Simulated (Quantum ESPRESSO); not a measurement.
Ni2C, a slab with vacuum:

```xyz
6
Lattice="2.4920 0.0000 0.0000 -1.2460 2.1581 0.0000 0.0000 0.0000 21.8020" Properties=species:S:1:pos:R:3 pbc="T T T"
Ni    0.0000    0.0000    6.5000
Ni    0.0000    1.4388    8.5340
Ni    1.2460    0.7194   10.5680
Ni    0.0000    0.0000   12.6020
C     0.0000    0.0000   15.3020
C     0.0000    1.4388   15.3020
```

The cell was built by a generator and needn't be a form met in nature.

Base run:

| Property | Result |
| --- | --- |
| Program | Quantum ESPRESSO 7.5 |
| Functional | vdW-DF-cx |
| Potentials or basis | SSSP 1.3 efficiency PBE |
| Cutoff | 748 eV |
| Density cutoff | 5987 eV |
| k mesh | 10 × 10 × 1 |
| Occupations | cold, width 0.15 eV |
| Spin | collinear spin, ferromagnetic start |
| Starting moments | [1.0, 1.0, 1.0, 1.0, 0.0, 0.0] μB |

Its results: band gap on the k mesh none (metal or under the smearing width); net moment 0.03 μB per cell; site moments Ni +0.75, +0.62, -0.63, -0.71; C +0.01, -0.00 μB; largest force 0.501 eV/Å.

Problem. The run is repeated on the same cell with these changes: functional from vdW-DF-cx to LDA; potentials or basis from SSSP 1.3 efficiency PBE to PseudoDojo 0.4.1 SR LDA standard; cutoff from 748 eV to 1333 eV; density cutoff from 5987 eV to 5333 eV. What comes out?

Solution. Band gap on the k mesh none (metal or under the smearing width); net moment 2.64 μB per cell; site moments Ni +0.69, +0.73, +0.72, +0.65; C -0.01, +0.00 μB; largest force 0.764 eV/Å.

Caveats: the potentials were made for another functional, which shifts forces and pressure (some runs).

Not every run made on this cell is shown here.

Wall time of the runs with 6 atoms in the input: LDA single point, 5.6 min; vdW-DF-cx single point, 11 min. They ran on one thread of Intel Xeon 6975P-C (Granite Rapids). Launch command: `OMP_NUM_THREADS=1 pw.x -in pw.in > pw.out`. The times give a sense of scale, and aren't a controlled comparison. The hosts were shared, so the times are rough.
